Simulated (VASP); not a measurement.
The system is CsH.

```xyz
2
Lattice="0.0000 3.4952 3.5081 3.4952 0.0000 3.5081 3.4952 3.4952 0.0000" Properties=species:S:1:pos:R:3 pbc="T T T"
Cs    0.0000    0.0000    0.0000
H     1.7476    1.7476    1.7541
```

The cell was built by a generator and needn't be a form met in nature.

The cell isn't the ideal one: uniaxial_z strain +0.4%.

Base run:

| Property | Result |
| --- | --- |
| Program | VASP 6.6.1 |
| Functional | PBE |
| Potentials or basis | VASP PAW PBE potentials, release 64 (Cs_sv, H) |
| Cutoff | 520 eV |
| k mesh | 6 × 6 × 6 |
| Occupations | fermi-dirac, width 0.02 eV |
| Spin | no spin polarisation |

Its results: band gap on the k mesh 2.88 eV, indirect (least direct gap 2.90 eV); pressure 0.0 GPa.

Question: The run is repeated on the same cell with these changes: functional from PBE to r2SCAN; occupations from fermi-dirac, width 0.02 eV to gaussian, width 0.01 eV. What comes out?

Answer: Band gap on the k mesh 3.15 eV, indirect (least direct gap 3.17 eV); pressure 0.0 GPa.

Caveats: spin-orbit coupling is left out, which moves the levels of the heavy elements; the PAW data sets were made with another functional, which shifts forces and pressure a little (some runs).

A k mesh can miss the band edges.

Not every run made on this cell is shown here.

Wall-clock times with 2 atoms in the input: PBE single point, 21 s; r2SCAN single point, 87 s. They ran on one MPI rank of AMD EPYC 9R45 (Zen 5). Launch command: `mpirun -np 1 vasp_std > vasp.out`. This isn't a like-for-like benchmark. The hosts were shared with other jobs.
